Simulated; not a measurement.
## Relaxing BaW₂

Theory: DFT PBE, scalar-relativistic, plane waves, PAW. Cutoff 420 eV, Γ-centred k mesh, Gaussian smearing, no spin polarisation in the final step.

BaW₂ was placed on the cubic Laves (C15) structure type (Fd-3m, No. 227), with Ba in place of Mg, W in place of Cu, at a guessed volume.

```
Ba W
1.0
     0.00000    4.12709    4.12709
     4.12709    0.00000    4.12709
     4.12709    4.12709    0.00000
Ba W
2 4
Direct
  0.00000 0.00000 0.00000
  0.25000 0.25000 0.25000
  0.62500 0.62500 0.62500
  0.12500 0.62500 0.62500
  0.62500 0.62500 0.12500
  0.62500 0.12500 0.62500
```

Cell and atoms relax at zero pressure; the relaxation can't lower the symmetry of the start. After a coarse first stage the cell is made exact in the group found at 0.06 Å.

Energies over the elements count from the elements' standard structures at the same level, with no empirical corrections.

(1) Describe the relaxed structure.

(2) What are its volume, energy, density and gap?

Answers

(1) It keeps Fd-3m (No. 227). The result has the cubic Laves (C15) structure. Conventional cell: a = 8.124 Å. Ba is coordinated by 12 W at 3.37 Å and 4 Ba at 3.52 Å; W is coordinated by 6 W at 2.87 Å and 6 Ba at 3.37 Å.

Space group Fd-3m:1 (No. 227). a = 8.124 Å, b = 8.124 Å, c = 8.124 Å, α = 90.00°, β = 90.00°, γ = 90.00°
```json
{"atom": "Ba", "site": "8b", "symmetry": "-43m", "x": "0.0000", "y": "0.0000", "z": "0.5000"}
{"atom": "W", "site": "16c", "symmetry": ".-3m", "x": "0.1250", "y": "0.1250", "z": "0.1250"}
```

(2) The volume per atom is 22.34 Å³, the density is 12.51 g/cm³ and the energy over the elements is 1.14 eV/atom. The gap on the 8×8×8 mesh is 0 eV (a metal).

The final run used a 8×8×8 mesh on its 6-atom cell and 0.10 eV smearing. The k mesh leaves about 4 meV/atom of noise in metals. Spin–orbit coupling is left out. A later test with randomly moved atoms came back to it. The steps took roughly 60 core-seconds in all.

Cost: 5 runs of about 7.9 core-minutes in all, on Arm Neoverse V2 (shared hosts).